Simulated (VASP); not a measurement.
# GaN: GW0, energies updated in G on LDA, bands on a path

GaN, P6_3mc (no. 186), 4 atoms in the cell. LDA, GW bands on a path; PAW potentials Ga_d_GW, N_GW (LDA set).

GW scheme: evGW0; Iterations: 3; Orbital cutoff (eV): 500; Response cutoff (eV): 160; Empty bands, in units of the plane waves under the response cutoff: 1; Frequency points: 96.

## Input

INCAR.step1:
```
PREC = Accurate
ENCUT = 500
ISMEAR = 0
SIGMA = 0.05
LASPH = True
LREAL = False
GGA = CA
ALGO = Normal
EDIFF = 1E-8
NELM = 150
LWAVE = True
LCHARG = False
KPAR = 4
```

INCAR.step2, as INCAR.step1 but for:
```
- ALGO = Normal
- NELM = 150
+ ALGO = Exact
+ NELM = 1
+ ISTART = 1
+ NBANDS = 224
+ LOPTICS = True
```

INCAR.step3:
```
PREC = Accurate
ENCUT = 500
ISMEAR = 0
SIGMA = 0.05
LASPH = True
LREAL = False
GGA = CA
ALGO = EVGW0
NBANDS = 224
NBANDSGW = 26
ENCUTGW = 160
NOMEGA = 96
PRECFOCK = Fast
ISTART = 1
LWAVE = False
LCHARG = False
NELMGW = 3
OMEGAMAX = 20
KPAR = 4
```

KPOINTS:
```
k-points
0
Gamma
  6 6 4
```

KPOINTS_OPT:
```
path GMKGALHA,LM,KH
12
line-mode
reciprocal
 0.0000000000  0.0000000000  0.0000000000  G
 0.5000000000  0.0000000000  0.0000000000  M

 0.5000000000  0.0000000000  0.0000000000  M
 0.3333333333  0.3333333333  0.0000000000  K

 0.3333333333  0.3333333333  0.0000000000  K
 0.0000000000  0.0000000000  0.0000000000  G

 0.0000000000  0.0000000000  0.0000000000  G
 0.0000000000  0.0000000000  0.5000000000  A

 0.0000000000  0.0000000000  0.5000000000  A
 0.5000000000  0.0000000000  0.5000000000  L

 0.5000000000  0.0000000000  0.5000000000  L
 0.3333333333  0.3333333333  0.5000000000  H

 0.3333333333  0.3333333333  0.5000000000  H
 0.0000000000  0.0000000000  0.5000000000  A

 0.5000000000  0.0000000000  0.5000000000  L
 0.5000000000  0.0000000000  0.0000000000  M

 0.3333333333  0.3333333333  0.0000000000  K
 0.3333333333  0.3333333333  0.5000000000  H
```

POSCAR:
```
GaN
1.0
    3.1800000000      0.0000000000      0.0000000000
   -1.5900000000      2.7539607840      0.0000000000
    0.0000000000      0.0000000000      5.1660000000
Ga N
2 2
Direct
    0.6666666667      0.3333333333      0.5000000000
    0.3333333333      0.6666666667      0.0000000000
    0.6666666667      0.3333333333      0.8750000000
    0.3333333333      0.6666666667      0.3750000000
```

Commands (each step's output is kept before the next begins):
```
cat potpaw_LDA.64/Ga_d_GW/POTCAR potpaw_LDA.64/N_GW/POTCAR > POTCAR
cp INCAR.step1 INCAR
mpirun -np 4 vasp_std > vasp.out
rm KPOINTS_OPT
cp INCAR.step2 INCAR
mpirun -np 4 vasp_std > vasp.out
cp INCAR.step3 INCAR
mpirun -np 4 vasp_std > vasp.out
```

## Result

- Quasiparticle gap on the path (eV): 3.42
- Starting gap on the path (eV): 1.99
- Direct quasiparticle gap on the path (eV): 3.42
- Direct starting gap on the path (eV): 1.99
- Correction of the gap between the band edges on the mesh (eV): 1.43
- Shift of the valence top (eV): -0.59
- Shift of the conduction bottom (eV): 0.84

Band edges at the points of the path that lie on the mesh, from the valence top (eV):

| point | highest filled, start | highest filled, quasiparticle | lowest empty, start | lowest empty, quasiparticle |
|---|---|---|---|---|
| G | 0.00 | 0.00 | 1.99 | 3.42 |
| M | -1.00 | -1.10 | 4.92 | 6.43 |
| K | -2.75 | -3.04 | 4.96 | 6.28 |
| A | -0.55 | -0.62 | 4.24 | 5.92 |
| L | -1.95 | -2.11 | 4.31 | 5.78 |
| H | -1.52 | -1.64 | 6.38 | 8.10 |

The bands on the path are those of LDA moved by quasiparticle shifts. At path points that lie on the mesh the shifts are the computed ones, and between them they are interpolated.

VASP 6.6.1 took 1251 s on 4 cores (Intel Xeon 6975P-C (Granite Rapids)), a shared host.
